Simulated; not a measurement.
Polymorphs of GeOs₄

Level of theory: DFT PBE, scalar-relativistic, plane waves, PAW. All cells share a 420 eV cutoff and Γ-centred k meshes spaced at most about 0.3 Å⁻¹ (about 0.25 or finer for metals, 2π included). No spin polarisation.

The zero of energy is the elements' standard structures at the same level; no fitted shifts are applied.

These are static total energies at zero pressure. The comparison covers the computed candidates alone. Spin–orbit coupling, which can matter for Os, is left out.

Invented guesses were relaxed alike, and ends that match in structure were merged. ΔE counts from the first row. Coordination counts Os atoms around Ge (those within 1.25 times the shortest such distance or 1.15 times the sum of covalent radii; a plus sign parts nearer from farther groups; the shortest distance is added where it is long for a bond). The ends were matched against large subsets of the Crystallography Open Database and the Materials Project, so a missing match doesn't prove that a structure is unreported.

```
#        reached from  type and space group  atoms  Å³/atom        coordination  ΔE (meV/atom)  gap on mesh (eV)  in databases
1         random cell       P-6m2 (No. 187)      5     17.4                Ge 8              0              0.00      no match
2  Hg4Pt type (Im-3m)       Im-3m (No. 229)      5     17.3                Ge 8            215              0.00      no match
3   Mn4N type (Pm-3m)       Pm-3m (No. 221)      5     20.9  Ge 12+8 from 3.3 Å            911              0.00      no match
```

The lowest: Space group P-6m2 (No. 187), hexagonal, a = 4.447 Å, c = 5.069 Å. Ge is surrounded by 8 Os at 2.53–2.57 Å; Os on its first site is surrounded by 5 Os at 2.53–2.57 Å and 3 Ge at 2.57 Å; Os on its second site has 3 Os at 2.57 Å and 3 Ge at 2.57 Å; Os on its third site has 5 Os at 2.53–2.57 Å; around Os on its fourth site lie 2 Ge at 2.53 Å and 3 Os at 2.57 Å. Its energy over the elements is +1.34 eV/atom. It can't be a ground state, since the elements alone are lower. An observed structure of this formula, if there is one, may be missing.

```cif
data_structure
_symmetry_space_group_name_H-M 'P-6m2'
_symmetry_Int_Tables_number 187
_cell_length_a 4.4473
_cell_length_b 4.4473
_cell_length_c 5.0686
_cell_angle_alpha 90.000
_cell_angle_beta 90.000
_cell_angle_gamma 120.000
_cell_volume 86.82
loop_
_atom_site_label
_atom_site_type_symbol
_atom_site_symmetry_multiplicity
_atom_site_Wyckoff_symbol
_atom_site_fract_x
_atom_site_fract_y
_atom_site_fract_z
_atom_site_occupancy
Ge1 Ge 1 b 0.00000 0.00000 0.50000 1
Os1 Os 1 f 0.66667 0.33333 0.50000 1
Os2 Os 1 d 0.33333 0.66667 0.50000 1
Os3 Os 1 e 0.66667 0.33333 0.00000 1
Os4 Os 1 a 0.00000 0.00000 0.00000 1
```

The second: Space group Im-3m (No. 229), cubic, a = 5.568 Å. Around Ge lie 8 Os at 2.41 Å; around Os lie 2 Ge at 2.41 Å and 6 Os at 2.78 Å. Counting Os atoms around Ge, the first and the second both have Ge 8. Cells relaxed within their symmetry can be saddle points.

Space group Im-3m (No. 229). a = 5.568 Å, b = 5.568 Å, c = 5.568 Å, α = 90.00°, β = 90.00°, γ = 90.00°
```csv
atom,site,symmetry,x,y,z
Ge,2a,m-3m,0.0000,0.0000,0.0000
Os,8c,.-3m,0.2500,0.2500,0.2500
```

Some types were kept out of the candidates beforehand, so the set may lack a known form.
